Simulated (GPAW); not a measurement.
Write an ASE script for GPAW 26.7.0 that does the following.

```
Task                : single point
Functional          : PBE
Potentials or basis : GPAW PAW data sets (gpaw-data 1.2.1)
Cutoff              : 800 eV
Basis               : pw
k mesh              : 7 × 7 × 7
Occupations         : gaussian, width 0.05 eV
Spin                : collinear spin, zero start
Starting moments    : [0.0, 0.0] μB
Hubbard terms       : Ce f U = 8 eV
Maxiter             : 150
```

The structure of CeN lies in POSCAR:

```
CeN
1.0
    0.0000000000      2.5055025500      2.5055025500
    2.5055025500      0.0000000000      2.5055025500
    2.5055025500      2.5055025500      0.0000000000
Ce N
1 1
Direct
    0.5000000000      0.5000000000      0.5000000000
    0.0000000000      0.0000000000      0.0000000000
```

The cell was built by a generator and isn't the measured one.

These files were run (other wordings do the same):

run.py

```python
from ase.dft.bandgap import bandgap
from ase.io import read, write
from ase.units import Bohr, GPa
from gpaw import GPAW, PW
from gpaw.elf import elf_from_dft_calculation

atoms = read('POSCAR')
atoms.set_initial_magnetic_moments([0.0, 0.0])

calc = GPAW(mode=PW(800),
            xc='PBE',
            kpts={'size': (7, 7, 7), 'gamma': True},
            occupations={'name': 'methfessel-paxton', 'order': 0, 'width': 0.05},
            setups={'Ce': ':f,8.0'},
            spinpol=True,
            nbands=21,
            convergence={'density': 1e-05, 'energy': 1e-05},
            maxiter=150,
            txt='gpaw.txt')
atoms.calc = calc
energy = atoms.get_potential_energy()
forces = atoms.get_forces()
stress = atoms.get_stress()
calc.write('gs.gpw')
write('result.traj', atoms)
print(f'Energy: {energy:.6f} eV')
print('Forces (eV/A):')
print(forces.round(4))
print('Stress (GPa):', (stress / GPa).round(3))
print('Moments:', calc.get_magnetic_moments().round(3))
print('Fermi level:', round(calc.get_fermi_level(), 4), 'eV')
print(f'Gap: {bandgap(calc)[0]:.4f} eV, direct: {bandgap(calc, direct=True)[0]:.4f} eV')

# fields on the real-space grid
write('density.cube', atoms, data=calc.get_pseudo_density() * Bohr**3)
write('potential.cube', atoms, data=calc.get_electrostatic_potential())
write('spin.cube', atoms, data=(calc.get_pseudo_density(spin=0) - calc.get_pseudo_density(spin=1)) * Bohr**3)
write('elf.cube', atoms, data=elf_from_dft_calculation(calc).data)
```

Potentials or basis: GPAW PAW data sets (gpaw-data 1.2.1), pw.

The run is started by

```bash
$ OMP_NUM_THREADS=1 python run.py
```

Results of the run:

```yaml
Pressure: -0.5 GPa
Band_gap_on_the_k_mesh: none (metal or under the smearing width)
Net_moment: 0.00 μB per cell
```

Caveat: one-centre terms of the f shell are cut off; the magnetic or orbital state may not be the lowest; spin-orbit coupling is left out, which moves the levels of the heavy elements.

Wall time 31 s on 1 thread of Intel(R) Xeon(R) Platinum 8375C CPU @ 2.90GHz (Ice Lake), with other jobs on the host, peak memory 0.21 GiB.
